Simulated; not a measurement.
Here is an unrelaxed guess for HfSnSe4.

```
Hf Sn Se
1.0
     3.80227    0.00000    0.00000
    -1.90114    3.29287    0.00000
     0.00000    0.00000   12.83797
Hf Sn Se
1 1 4
Direct
  0.00000 0.00000 0.50000
  0.00000 0.00000 0.00000
  0.66667 0.33333 0.37855
  0.66667 0.33333 0.87855
  0.33333 0.66667 0.12145
  0.33333 0.66667 0.62145
```

The calculation used DFT PBE, scalar-relativistic, plane waves, PAW. Settings: cutoff 420 eV, Γ-centred mesh 6×6×2 on the computed 6-atom cell, Gaussian smearing of 0.10 eV; no spin polarisation.

Formation energies are uncorrected and refer to the elements' standard structures at the same level. The references include grey tin.

**Question.** How far from equilibrium is it?

**Answer.** The pressure is 1.9 GPa (the mean over three directions, positive in compression), the largest force is 0.53 eV/Å, and the energy is −0.82 eV/atom against the elements. The shortest distance is 2.69 Å.

**Question.** Is it a good guess?

**Answer.** A fair one: relaxing gains under 0.03 eV/atom in 15 ionic steps and ends at −0.839 eV/atom on the finer mesh. The symmetry stays P-3m1 (No. 164). The volume per atom grows by 11.0 %, from 26.8 to 29.7 Å³. The shortest distance goes from 2.69 Å (Hf–Se and Sn–Se) to 2.70 Å (Hf–Se). Conventional cell: a = 3.821 Å, c = 14.111 Å. Around Hf lie 6 Se at 2.70 Å; around Sn lie 6 Se at 2.73 Å; Se on its first site is surrounded by 3 Hf at 2.70 Å; 1 more site not described.

The last run used a 12×12×4 mesh (in the run's order of axes) for its 6-atom cell and Gaussian smearing of 0.02 eV. Weakly bound directions are ill-defined at this level, which has no dispersion term. These runs have no spin–orbit coupling, which can matter for Hf. The reference form of Se is held partly by dispersion forces, which this level lacks. The relaxation can't lower the symmetry of the start, and the grade says only how near the guess is to its own end. Symmetry constrained the relaxation, so the result can be a saddle point.

Wall times with 6 atoms in the input, where recorded: PBE single point, 3.4 s; PBE cell relaxation (2 runs), 30 s to 2.6 min each. They ran on one thread of AMD EPYC 9R45 (Zen 5). Launch command: `dft run input.yaml --threads 1 --pin off --max-ram 2560MiB --backend cpu --events-out ev --progress --plain --runs-dir out`. Each time covers all that its run computed. The hosts were shared, and the program was a development build.
